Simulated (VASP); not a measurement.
# CeO (F-43m) in VASP: a series of runs

Runs on CeO. Level: PBE+U. Tasks: single point.

Everything below comes from runs of VASP 6.6.1. Logs are shortened: lines on timing, memory, paths and dates and some standing lists are left out, and cuts for length are marked.

### Step 1. Starting point

Symmetry: F-43m, No. 216, cubic system. Conventional cell: a = 5.266 Å, b = 5.266 Å, c = 5.266 Å, α = 90.00°, β = 90.00°, γ = 90.00°. Around Ce (site symmetry -43m) lie 4 O at 2.28 Å. Around O (site symmetry -43m) lie 4 Ce at 2.28 Å.

The cell comes from a database or a generator and needn't be the stable form of this composition.

### Step 2. Single point, PBE+U, collinear spin, random start

INCAR

```
SYSTEM = CeO
ALGO     = Fast           ! electronic algorithm
EDIFF    = 1E-6           ! SCF threshold, eV
ENCUT    = 520            ! plane-wave cutoff, eV
GGA      = PE             ! functional
ISIF     = 2              ! what is computed and relaxed
ISMEAR   = 0              ! smearing method
ISPIN    = 2              ! spin polarisation
LASPH    = .TRUE.         ! aspherical terms in the spheres
LCHARG   = .TRUE.         ! write CHGCAR
LDAU     = .TRUE.         ! DFT+U
LDAUJ    = 0 0          
LDAUL    = 3 -1           ! shell
LDAUPRINT= 1            
LDAUTYPE = 2            
LDAUU    = 4 0            ! U, eV
LELF     = .TRUE.         ! ELF
LMAXMIX  = 6              ! l up to which the mixer works
LORBIT   = 11             ! projections on sites
LREAL    = .FALSE.        ! projectors in reciprocal space
LVHAR    = .TRUE.       
LWAVE    = .FALSE.        ! write WAVECAR
MAGMOM   = -0.71 0        ! initial moments
NBANDS   = 20             ! bands
NELM     = 120            ! most SCF steps
PREC     = Accurate       ! precision mode
SIGMA    = 0.05           ! smearing width, eV
```

KPOINTS

```
k-points
0
G
  6 6 6
  0 0 0
```

POSCAR

```
CeO
1.0
    0.0000000000      2.6331826700      2.6331826700
    2.6331826700      0.0000000000      2.6331826700
    2.6331826700      2.6331826700      0.0000000000
Ce O
1 1
Direct
    0.0000000000      0.0000000000      0.0000000000
    0.2500000000      0.2500000000      0.2500000000
```

Potentials or basis: VASP PAW PBE potentials, release 64 (Ce, O).

Run with:

```sh
cat potpaw_PBE.64/Ce/POTCAR potpaw_PBE.64/O/POTCAR > POTCAR
mpirun -np 1 vasp_std > vasp.out
```

OUTCAR:

```text
SYSTEM = CeO
   EDIFF = 1E-6
   ENCUT = 520
   GGA = PE
   ISIF = 2
   ISMEAR = 0
   ISPIN = 2
   LASPH = .TRUE.
   LORBIT = 11
   LREAL = .FALSE.
   NELM = 120
   PREC = Accurate

 ion  position               nearest neighbor table
   1  0.000  0.000  0.000-   2 2.28   2 2.28   2 2.28   2 2.28
   2  0.250  0.250  0.250-   1 2.28   1 2.28   1 2.28   1 2.28

  LATTYP: Found a face centered cubic cell.
 ALAT       =     5.2663653400

  Lattice vectors:

 A1 = (   0.0000000000,   2.6331826700,   2.6331826700)
 A2 = (   2.6331826700,   0.0000000000,   2.6331826700)
 A3 = (   2.6331826700,   2.6331826700,   0.0000000000)

Analysis of symmetry for initial positions (statically):
=====================================================================
 Subroutine PRICEL returns:
 Original cell was already a primitive cell.

 Routine SETGRP: Setting up the symmetry group for a
 face centered cubic supercell.

 Subroutine GETGRP returns: Found 24 space group operations
 (whereof 24 operations were pure point group operations)
 out of a pool of 48 trial point group operations.

The static configuration has the point symmetry T_d .

Analysis of symmetry for dynamics (positions and initial velocities):
=====================================================================
 Subroutine PRICEL returns:
 Original cell was already a primitive cell.

 Routine SETGRP: Setting up the symmetry group for a
 face centered cubic supercell.

 Subroutine GETGRP returns: Found 24 space group operations
 (whereof 24 operations were pure point group operations)
 out of a pool of 48 trial point group operations.

The dynamic configuration has the point symmetry T_d .

Analysis of structural, dynamic, and magnetic symmetry:
=====================================================================
 Subroutine PRICEL returns:
 Original cell was already a primitive cell.

 Routine SETGRP: Setting up the symmetry group for a
 face centered cubic supercell.

 Subroutine GETGRP returns: Found 24 space group operations
 (whereof 24 operations were pure point group operations)
 out of a pool of 48 trial point group operations.

[... 171 lines left out ...]
  o =  0.0349  v =  0.0000  0.0000  0.0000  0.0000  0.0000  0.0000  0.0000  0.7160 -0.0000  0.5546 -0.0006  0.2596 -0.0000 -0.3352      0.0000  0.0000  0.0000  0.0000  0.0000  0.0000  0.0000  0.0000  0.0000  0.0000  0.0000  0.0000  0.0000  0.0000
  o =  0.0349  v =  0.0000  0.0000  0.0000  0.0000  0.0000  0.0000  0.0000 -0.0004  0.0000 -0.0003 -1.0000 -0.0002  0.0000  0.0003      0.0000  0.0000  0.0000  0.0000  0.0000  0.0000  0.0000  0.0000  0.0000  0.0000  0.0000  0.0000  0.0000  0.0000
  o =  0.8738  v =  0.0000  0.0000  0.0000  0.0000  0.0000  0.0000  0.0000  0.0000  1.0000 -0.0000 -0.0000 -0.0000  0.0000  0.0000      0.0000  0.0000  0.0000  0.0000  0.0000  0.0000  0.0000  0.0000  0.0000  0.0000  0.0000  0.0000  0.0000  0.0000

 number of electron      18.0000008 magnetization      -1.8020204

 Free energy of the ion-electron system (eV)
  ---------------------------------------------------
  ext. energy  EPLUGINS =         0.00000000
  ---------------------------------------------------
  free energy    TOTEN  =       -14.69503270 eV

  energy without entropy =      -14.69309176  energy(sigma->0) =      -14.69406223

 E-fermi :   9.0009     XC(G=0): -10.6665

 val. band max:        8.9672321432   @ k =  -0.3333   0.3333   0.1667
 cond. band min:       9.0456591826   @ k =   0.5000   0.0000   0.0000
 fundamental gap:      0.0784270393
 Fermi energy:         9.0008929069

 spin component 1

 k-point     1 :       0.0000    0.0000    0.0000
  band No.  band energies     occupation
      1     -26.1690      1.00000
      2     -11.0622      1.00000
      3      -8.4113      1.00000
      4      -8.4113      1.00000
      5      -8.4113      1.00000
      6       2.1885      1.00000
[... 344 lines left out ...]
      6       2.5392      1.00000
[... 12 lines left out ...]
     19      14.8883      0.00000
     20      16.1510      0.00000
 Fermi energy:         9.0008929069

 spin component 2

 k-point     1 :       0.0000    0.0000    0.0000
  band No.  band energies     occupation
      1     -26.7695      1.00000
      2     -11.1496      1.00000
      3      -8.9756      1.00000
      4      -8.9756      1.00000
      5      -8.9756      1.00000
      6       2.0449      1.00000
[... 357 lines left out ...]
     19      14.2083      0.00000
     20      15.5067      0.00000

------------------------ aborting loop because EDIFF is reached ----------------------------------------

  FORCE on cell =-STRESS in cart. coord.  units (eV):
  Direction    XX          YY          ZZ          XY          YZ          ZX
  --------------------------------------------------------------------------------------
  -------------------------------------------------------------------------------------
  Total        4.9767248      4.9767248      4.9767248     -0.0000000     -0.0000000      0.0000000
  in kB      218.3641052    218.3641052    218.3641052     -0.0000000     -0.0000000      0.0000000
  external PRESSURE =     218.3641052 kB  Pullay stress =       0.0000000 kB

 VOLUME and BASIS-vectors are now :
 -----------------------------------------------------------------------------
  energy-cutoff  :      520.00
  volume of cell :       36.52
      direct lattice vectors                 reciprocal lattice vectors
     0.000000000  2.633182670  2.633182670    -0.189884282  0.189884282  0.189884282
     2.633182670  0.000000000  2.633182670     0.189884282 -0.189884282  0.189884282
     2.633182670  2.633182670  0.000000000     0.189884282  0.189884282 -0.189884282

 POSITION                                       TOTAL-FORCE (eV/Angst)
 -----------------------------------------------------------------------------------
      0.00000      0.00000      0.00000         0.000000     -0.000000     -0.000000
      1.31659      1.31659      1.31659        -0.000000      0.000000      0.000000
 -----------------------------------------------------------------------------------
    total drift:                                0.000000      0.000000      0.000000

  FREE ENERGIE OF THE ION-ELECTRON SYSTEM (eV)
  ---------------------------------------------------
  free  energy   TOTEN  =       -14.6950327038 eV

  energy  without entropy=      -14.6930917650  energy(sigma->0) =      -14.69406223

 total charge

# of ion       s       p       d       f       tot
--------------------------------------------------
    1        2.059   5.735   0.974   1.101   9.869
    2        1.584   3.482   0.000   0.000   5.065
--------------------------------------------------
tot          3.643   9.217   0.974   1.101  14.934

 magnetization (x)

# of ion       s       p       d       f       tot
--------------------------------------------------
    1       -0.010  -0.031  -0.303  -0.930  -1.273
    2       -0.000   0.016   0.000   0.000   0.016
--------------------------------------------------
tot         -0.010  -0.015  -0.303  -0.930  -1.258
```

stdout:

```text
POSCAR found type information on POSCAR CeO
 POSCAR found :  2 types and       2 ions
 scaLAPACK will be used
 LDA part: xc-table for (Slater+PW92), standard interpolation
 POSCAR, INCAR and KPOINTS ok, starting setup
 FFT: planning ... GRIDC
 FFT: planning ... GRID_SOFT
 FFT: planning ... GRID
 WAVECAR not read
 entering main loop
WARNING in EDDRMM: call to ZHEGV failed, returncode =   6  3     18
WARNING in EDDRMM: call to ZHEGV failed, returncode =   8  4     15
```

It took 66 s on 1 thread of Intel Xeon 6975P-C (Granite Rapids), shared host; peak memory 0.19 GiB.

Results:

* Free energy: -14.6950 eV
* Pressure: 21.8 GPa
* Band gap on the k mesh: none (metal or under the smearing width)
* Net moment: -1.80 μB per cell
* Site moments: Ce -1.27; O +0.02 μB
* Valence electrons inside the program's atomic spheres: Ce 9.87; O 5.07

Eigenvalues of the final occupation matrices:
| site | spin | trace | eigenvalues |
| --- | --- | --- | --- |
| site 1 f | 1 | 0.09 | 0.01 0.01 0.01 0.01 0.01 0.01 0.03 |
| site 1 f | 2 | 1.02 | 0.01 0.01 0.01 0.03 0.03 0.03 0.87 |

Caveat: the magnetic or orbital state may not be the lowest; spin-orbit coupling is left out, which moves the levels of the heavy elements. The state reached can hang on the start; a lower one may exist.

### Step 3. Single point, PBE+U, collinear spin, ferromagnetic start

INCAR

```
SYSTEM = CeO
  ALGO = Normal
  EDIFF = 1E-7
  ENCUT = 520
  GGA = PE
  ISIF = 2
  ISMEAR = 0
  ISPIN = 2
  LASPH = .True.
  LCHARG = .True.
  LDAU = .True.
  LDAUJ = 0 0
  LDAUL = 3 -1
  LDAUPRINT = 1
  LDAUTYPE = 2
  LDAUU = 4 0
  LELF = .True.
  LMAXMIX = 6
  LORBIT = 11
  LREAL = .False.
  LVHAR = .True.
  LWAVE = .False.
  MAGMOM = 1 0
  NBANDS = 20
  NELM = 120
  NUPDOWN = 0
  PREC = Accurate
  SIGMA = 0.05
```

KPOINTS

```
k-points
0
Gamma
  6 6 6
  0 0 0
```

POSCAR is that of step 2.

Potentials or basis: VASP PAW PBE potentials, release 64 (Ce, O).

Run with:

```sh
cat potpaw_PBE.64/Ce/POTCAR potpaw_PBE.64/O/POTCAR > POTCAR
mpirun -np 1 vasp_std > vasp.out
```

Run time: 30 s. Hardware: 1 thread of Intel Xeon 6975P-C (Granite Rapids), shared host; peak memory 0.19 GiB.

Results (log left out):

```
Free energy                                           : -14.2507 eV
Pressure                                              : 18.3 GPa
Net moment                                            : 0.00 μB per cell
Valence electrons inside the program's atomic spheres : Ce 9.80; O 5.06
```

Eigenvalues of the final occupation matrices:
| site | spin | trace | eigenvalues |
| --- | --- | --- | --- |
| site 1 f | 1 | 0.53 | 0.01 0.01 0.01 0.02 0.02 0.02 0.45 |
| site 1 f | 2 | 0.53 | 0.01 0.01 0.01 0.02 0.02 0.02 0.45 |

Caveat: the magnetic or orbital state may not be the lowest; spin-orbit coupling is left out, which moves the levels of the heavy elements; the total moment is fixed, so each spin has its own Fermi level. The state reached can hang on the start; a lower one may exist.
